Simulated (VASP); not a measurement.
**AlP in VASP: one cell, several levels of theory**

Aim: gap, levels, forces and stress of AlP in the zincblende structure, under -0.9 % biaxial strain in the (111) plane, free along [111] at fixed geometry. Runs: PBE, r2SCAN. The results are then set beside those of the unnamed code for the same cell.

Program: VASP 6.6.1. PAW datasets, plane waves. Spin-unpolarised throughout; all numbers are computed.

### Step 1. The structure to begin with

The cell comes from an earlier relaxation with r2SCAN in another program, then strained, with the atoms relaxed again.

Space group R3m (No. 160), trigonal; a = 3.840 Å, c = 9.532 Å in the conventional setting, 20.29 Å³ an atom. Around Al lie 4 P at 2.36–2.37 Å; around P lie 4 Al at 2.36–2.37 Å.

As a file:

Space group R3m:H (No. 160). a = 3.840 Å, b = 3.840 Å, c = 9.532 Å, α = 90.00°, β = 90.00°, γ = 120.00°
```tsv
atom	site	symmetry	x	y	z
Al	3a	3m	0.6667	0.3333	0.3327
P	3a	3m	0.6667	0.3333	0.0840
```

### Step 2. PBE

File INCAR:

```
ENCUT = 520.000000
SIGMA = 0.020000
EDIFF = 1.00e-07
GGA = PE
PREC = Accurate
IBRION = -1
ISIF = 2
ISMEAR = -1
NBANDS = 11
NELM = 120
NSW = 0
LASPH = .TRUE.
LCHARG = .TRUE.
LELF = .TRUE.
LWAVE = .FALSE.
LREAL = .FALSE.
```

File KPOINTS:

```
KPOINTS created by Atomic Simulation Environment
0
Gamma
8 8 8
0 0 0
```

File KPOINTS_OPT:

```
special points
6
Reciprocal
0.0000000000 0.0000000000 0.0000000000 1
-0.5000000000 -0.5000000000 0.0000000000 1
-0.3750000000 -0.3750000000 0.2500000000 1
-0.3750000000 0.0000000000 0.3750000000 1
0.0000000000 0.0000000000 0.5000000000 1
-0.5000000000 -0.2500000000 0.2500000000 1
```

File POSCAR:

```
Al P
 1.0000000000000000
     0.0242094445000000    2.7396351161000001    2.7396351161000001
     2.7396351161000001    0.0242094445000000    2.7396351161000001
     2.7396351161000001    2.7396351161000001    0.0242094445000000
 Al  P
   1   1
Cartesian
  0.0035792408960204  0.0035792408960204  0.0035792408960204
  1.3722906782789797  1.3722906782789797  1.3722906782789799
```

Potentials: the recommended PBE PAW datasets, 8 valence electrons in the neutral cell.

Launch:

```bash
mpirun -np 1 vasp_std
```

Standard output, without the iteration lines:

```text
POSCAR found type information on POSCAR AlP
 POSCAR found :  2 types and       2 ions
 LDA part: xc-table for (Slater+PW92), standard interpolation
 POSCAR, INCAR and KPOINTS ok, starting setup
 FFT: planning ... GRIDC
 FFT: planning ... GRID_SOFT
 FFT: planning ... GRID
 WAVECAR not read
 entering main loop
 Start KPOINTS_OPT (optional k-point list driver)
k-point batch [1-6\6]
```

OSZICAR:

```text
N       E                     dE             d eps       ncg     rms          rms(c)
DAV:   1     0.123894319610E+02    0.12389E+02   -0.30731E+03  1430   0.555E+02
DAV:   2    -0.979513930699E+01   -0.22185E+02   -0.21190E+02  1806   0.931E+01
DAV:   3    -0.107106182253E+02   -0.91548E+00   -0.91409E+00  1850   0.180E+01
DAV:   4    -0.107182294017E+02   -0.76112E-02   -0.76103E-02  1671   0.197E+00
DAV:   5    -0.107183776725E+02   -0.14827E-03   -0.14827E-03  1858   0.266E-01    0.453E+00
DAV:   6    -0.104095010484E+02    0.30888E+00   -0.61280E-01  1619   0.292E+00    0.289E+00
DAV:   7    -0.103659034544E+02    0.43598E-01   -0.22102E-01  1735   0.191E+00    0.145E+00
DAV:   8    -0.103663178644E+02   -0.41441E-03   -0.15388E-02  1655   0.606E-01    0.234E-01
DAV:   9    -0.103662273626E+02    0.90502E-04   -0.74273E-04  1699   0.150E-01    0.926E-02
DAV:  10    -0.103663806290E+02   -0.15327E-03   -0.22089E-04  1619   0.786E-02    0.105E-02
DAV:  11    -0.103663861861E+02   -0.55570E-05   -0.23024E-05  1789   0.225E-02    0.932E-03
DAV:  12    -0.103663870002E+02   -0.81415E-06   -0.17074E-06  1671   0.718E-03    0.158E-03
DAV:  13    -0.103663871933E+02   -0.19311E-06   -0.15722E-07  1757   0.226E-03    0.147E-03
DAV:  14    -0.103663871587E+02    0.34642E-07   -0.12369E-08   967   0.632E-04
   1 F= -.10366387E+02 E0= -.10366387E+02  d E =-.550164E-11
       N       E                     dE             ncg
DAV:   1     0.110194821280E+04   -0.15184E+04      132
DAV:   2     0.982128082170E+03   -0.11982E+03      191
DAV:   3     0.977899844947E+03   -0.42282E+01      181
DAV:   4     0.977866889075E+03   -0.32956E-01      156
DAV:   5     0.977866232499E+03   -0.65658E-03      186
DAV:   6     0.977866218163E+03   -0.14336E-04      167
DAV:   7     0.977866217685E+03   -0.47742E-06      167
DAV:   8     0.977866217668E+03   -0.17008E-07      156
```

The lines after F= are the extra pass for the points of KPOINTS_OPT, at fixed density; their E is not a total energy.

OUTCAR, selected sections:

```text
k-points           NKPTS =     65   k-points in BZ     NKDIM =     65   number of bands    NBANDS=     11

   NELECT =       8.0000    total number of electrons

   dimension x,y,z NGX =    30 NGY =   30 NGZ =   30
   dimension x,y,z NGXF=    60 NGYF=   60 NGZF=   60

  energy-cutoff  :      520.00
  volume of cell :       40.58
      direct lattice vectors                 reciprocal lattice vectors
     0.024209444  2.739635116  2.739635116    -0.184943183  0.183323203  0.183323203
     2.739635116  0.024209444  2.739635116     0.183323203 -0.184943183  0.183323203
     2.739635116  2.739635116  0.024209444     0.183323203  0.183323203 -0.184943183

 k-points in reciprocal lattice and weights: KPOINTS created by Atomic Simulation Env
   0.00000000  0.00000000  0.00000000       0.002
   0.12500000  0.00000000 -0.00000000       0.012
   0.25000000  0.00000000 -0.00000000       0.012
   0.37500000 -0.00000000 -0.00000000       0.012
   0.50000000  0.00000000 -0.00000000       0.006
   0.12500000  0.12500000 -0.00000000       0.012
   0.25000000  0.12500000 -0.00000000       0.023
   0.37500000  0.12500000 -0.00000000       0.023
[... 57 more k-points ...]

 E-fermi :   5.0488

 k-point     1 :       0.0000    0.0000    0.0000
  band No.  band energies     occupation
      1      -6.9151      2.00000
      2       4.5312      2.00000
      3       4.6443      2.00000
      4       4.6443      2.00000
      5       7.9185      0.00000
      6       9.0800      0.00000
      7       9.2274      0.00000
      8       9.2274      0.00000
      9      13.4454      0.00000
     10      13.4454      0.00000
     11      14.9182      0.00000

 k-point     2 :       0.1250    0.0000   -0.0000
  band No.  band energies     occupation
      1      -6.7409      2.00000
      2       3.4096      2.00000
      3       4.3973      2.00000
      4       4.4897      2.00000
      5       8.2934      0.00000
      6       9.3781      0.00000
      7       9.5120      0.00000
      8       9.7684      0.00000
      9      12.9277      0.00000
     10      12.9686      0.00000
     11      15.5508      0.00000

 k-point     3 :       0.2500    0.0000   -0.0000
  band No.  band energies     occupation
      1      -6.2501      2.00000
      2       1.4520      2.00000
      3       4.1061      2.00000
      4       4.1833      2.00000
      5       7.9110      0.00000
      6       9.6955      0.00000
      7       9.7992      0.00000
      8      11.5850      0.00000
      9      12.8691      0.00000
     10      12.9925      0.00000
     11      14.9756      0.00000

 k-point     4 :       0.3750   -0.0000   -0.0000
  band No.  band energies     occupation
      1      -5.5893      2.00000
      2      -0.2025      2.00000
      3       3.8750      2.00000
      4       3.9384      2.00000
      5       7.5301      0.00000
      6       9.5100      0.00000
      7       9.5911      0.00000
      8      12.7751      0.00000
      9      14.2393      0.00000
     10      14.4353      0.00000
     11      15.2869      0.00000

 k-point     5 :       0.5000    0.0000   -0.0000
  band No.  band energies     occupation
      1      -5.2135      2.00000
      2      -0.9221      2.00000
      3       3.7915      2.00000
      4       3.8495      2.00000
      5       7.3925      0.00000
      6       9.3645      0.00000
      7       9.4444      0.00000
      8      12.8638      0.00000
      9      16.0639      0.00000
     10      16.2672      0.00000
     11      16.4634      0.00000

 k-point     6 :       0.1250    0.1250   -0.0000
  band No.  band energies     occupation
      1      -6.6841      2.00000
      2       3.4931      2.00000
      3       4.0932      2.00000
      4       4.1763      2.00000
      5       8.5481      0.00000
      6       9.0232      0.00000
      7       9.9315      0.00000
      8      10.0069      0.00000
      9      12.0470      0.00000
     10      13.7417      0.00000
     11      16.0030      0.00000

 k-point     7 :       0.2500    0.1250   -0.0000
  band No.  band energies     occupation
      1      -6.2981      2.00000
      2       2.0100      2.00000
      3       3.7135      2.00000
      4       3.8520      2.00000
      5       8.3074      0.00000
      6       9.4590      0.00000
      7      10.4056      0.00000
      8      10.5278      0.00000
      9      12.4741      0.00000
     10      13.8941      0.00000
     11      16.2614      0.00000

 k-point     8 :       0.3750    0.1250   -0.0000
  band No.  band energies     occupation
      1      -5.6785      2.00000
      2       0.3458      2.00000
      3       3.3806      2.00000
      4       3.5159      2.00000
      5       8.0754      0.00000
      6       9.5233      0.00000
      7      10.4216      0.00000
      8      11.1503      0.00000
      9      14.1542      0.00000
     10      15.0122      0.00000
     11      15.8936      0.00000

 k-point     9 :       0.5000    0.1250   -0.0000
  band No.  band energies     occupation
      1      -5.1480      2.00000
      2      -0.7073      2.00000
      3       3.0130      2.00000
      4       3.5330      2.00000
      5       7.9777      0.00000
      6       9.3039      0.00000
      7      10.0470      0.00000
      8      12.7998      0.00000
      9      14.6427      0.00000
     10      16.0946      0.00000
     11      16.9985      0.00000

 k-point    10 :      -0.3750    0.1250    0.0000
  band No.  band energies     occupation
      1      -5.2764      2.00000
      2      -0.4707      2.00000
      3       2.8699      2.00000
      4       3.7658      2.00000
      5       8.1426      0.00000
      6       9.4001      0.00000
      7       9.8786      0.00000
      8      12.8224      0.00000
      9      13.8460      0.00000
     10      15.3201      0.00000
     11      16.9534      0.00000

 k-point    11 :      -0.2500    0.1250   -0.0000
  band No.  band energies     occupation
      1      -5.8959      2.00000
      2       0.8564      2.00000
      3       3.0279      2.00000
      4       4.1255      2.00000
      5       8.5079      0.00000
      6       9.7197      0.00000
      7       9.8864      0.00000
      8      11.3751      0.00000
      9      12.1863      0.00000
     10      15.1395      0.00000
     11      16.0994      0.00000

 k-point    12 :      -0.1250    0.1250    0.0000
  band No.  band energies     occupation
      1      -6.4581      2.00000
      2       2.4401      2.00000
      3       3.6084      2.00000
      4       4.4291      2.00000
      5       8.7904      0.00000
      6       9.3210      0.00000
      7       9.5818      0.00000
      8      10.7042      0.00000
      9      12.0052      0.00000
     10      13.5649      0.00000
     11      16.5168      0.00000

 k-point    13 :       0.2500    0.2500   -0.0000
  band No.  band energies     occupation
      1      -6.0281      2.00000
      2       1.7156      2.00000
      3       3.2657      2.00000
      4       3.3643      2.00000
      5       7.4698      0.00000
      6       8.6981      0.00000
      7      11.6623      0.00000
      8      11.7275      0.00000
      9      12.6381      0.00000
     10      14.6258      0.00000
     11      18.3598      0.00000

 k-point    14 :       0.3750    0.2500   -0.0000
  band No.  band energies     occupation
      1      -5.5054      2.00000
      2       0.6417      2.00000
      3       2.7352      2.00000
      4       3.0018      2.00000
      5       7.3326      0.00000
      6       8.6462      0.00000
      7      11.6884      0.00000
      8      12.1057      0.00000
      9      14.7073      0.00000
     10      15.6551      0.00000
     11      17.7780      0.00000

 k-point    15 :       0.5000    0.2500   -0.0000
  band No.  band energies     occupation
      1      -4.9566      2.00000
      2      -0.2855      2.00000
      3       1.9437      2.00000
      4       3.0077      2.00000
      5       7.3497      0.00000
      6       9.9930      0.00000
      7      11.5140      0.00000
      8      11.7373      0.00000
      9      15.4154      0.00000
     10      16.2184      0.00000
     11      17.8649      0.00000

 k-point    16 :      -0.3750    0.2500    0.0000
  band No.  band energies     occupation
      1      -4.8632      2.00000
      2      -0.3968      2.00000
      3       1.5081      2.00000
      4       3.2784      2.00000
      5       7.6843      0.00000
      6      10.7508      0.00000
      7      11.3079      0.00000
      8      12.3361      0.00000
      9      13.7448      0.00000
     10      14.1199      0.00000
     11      18.1853      0.00000

[... the tables of k-points 17 to 65 left out ...]

  Total        0.6160889      0.6160889      0.6160889     -0.1426534     -0.1426534     -0.1426534
  in kB       24.3243239     24.3243239     24.3243239     -5.6322191     -5.6322191     -5.6322191
  external PRESSURE =      24.3243239 kB  Pullay stress =       0.0000000 kB

 POSITION                                       TOTAL-FORCE (eV/Angst)
 -----------------------------------------------------------------------------------
      0.00358      0.00358      0.00358         0.002914      0.002914      0.002914
      1.37229      1.37229      1.37229        -0.002914     -0.002914     -0.002914
 -----------------------------------------------------------------------------------
    total drift:                                0.000030      0.000030      0.000030

  FREE ENERGIE OF THE ION-ELECTRON SYSTEM (eV)
  ---------------------------------------------------
  free  energy   TOTEN  =       -10.3663871587 eV

  energy  without entropy=      -10.3663871587  energy(sigma->0) =      -10.36638716
```

Hardware: 1 MPI rank of Intel Xeon Platinum 8488C, shared host.

The levels at the points of KPOINTS_OPT are read from vasprun.xml.

Near the gap, in eV above the top of the last filled band v; c is the band after it:

| point | v−1 | v | c | c+1 |
| --- | --- | --- | --- | --- |
| Γ | 0.00 | 0.00 | 3.27 | 4.44 |
| X | -2.20 | -2.09 | 1.53 | 2.43 |
| U | -3.48 | -1.73 | 2.45 | 4.99 |
| K | -3.45 | -1.82 | 2.34 | 5.17 |
| L | -0.85 | -0.79 | 2.75 | 4.72 |
| W | -3.22 | -2.86 | 4.28 | 5.91 |

Gap with PBE: 1.53 eV, valence top at Γ, conduction bottom at X. Least direct gap: 3.27 eV. The pressure is 2.43 GPa; the forces vanish within 0.01 eV/Å.

Axes a, b and c in the maps are those of this run's conventional cell (a, b, c = 3.840, 3.840, 9.532 Å).

Density in a lattice plane of the grid's cell (edges 3.84 and 9.53 Å, at 0.000 of the third edge), which holds Al and P.

Ten even steps from ' ' (-0.35 e/Å³) to '@' (0.72 e/Å³):
```
====================
****++==------==++**
@@%%**==------==**%%
@@@@%%++==--==++%%@@
  **@@**======**@@**
%%@@@@**++==++**@@@@
##****++======++****
====================
--------======------
------====++====----
----====******====--
----==++##%%##++==--
----==++**##**++==--
------==++++++==----
--------======------
--------======------
----======++======--
====++++++++++++++==
====++++******++++==
----++++++++++++++--
```
Columns run along the first of these edges and rows up along the second, over one cell in 10 and 20 even steps from the bottom left corner. Atoms in the plane (fractional): Al at (1.00, 1.00), P at (0.00, 0.75).

ELF in the same plane.

Ten even steps from '0' (0.00) to '9' (0.93):
```
4233323332
9962000269
9984101489
7787313787
1588525885
5799636997
7787424787
3332222233
0001343100
0003565300
0025888520
0037999730
0037999730
0014676410
0001222100
0002343200
1134555431
2367777763
0278878872
0057767750
```
Columns run along the first of these edges and rows up along the second, over one cell in 10 and 20 even steps from the bottom left corner. Atoms in the plane (fractional): Al at (1.00, 1.00), P at (0.00, 0.75).

Both are smooth fields of the valence electrons: close to the nuclei they are not physical.

Maxima of ELF outside the ion cores: 0.94 on the P–Al line, 1.2 Å from P.

[end of part 1 of 2]

Wall-clock times with 2 atoms in the input: PBE single point, 41 s; r2SCAN single point, 2.2 min. They ran on one MPI rank of Intel Xeon Platinum 8488C. The times give a sense of scale, and aren't a controlled comparison. The machines were shared with other jobs.
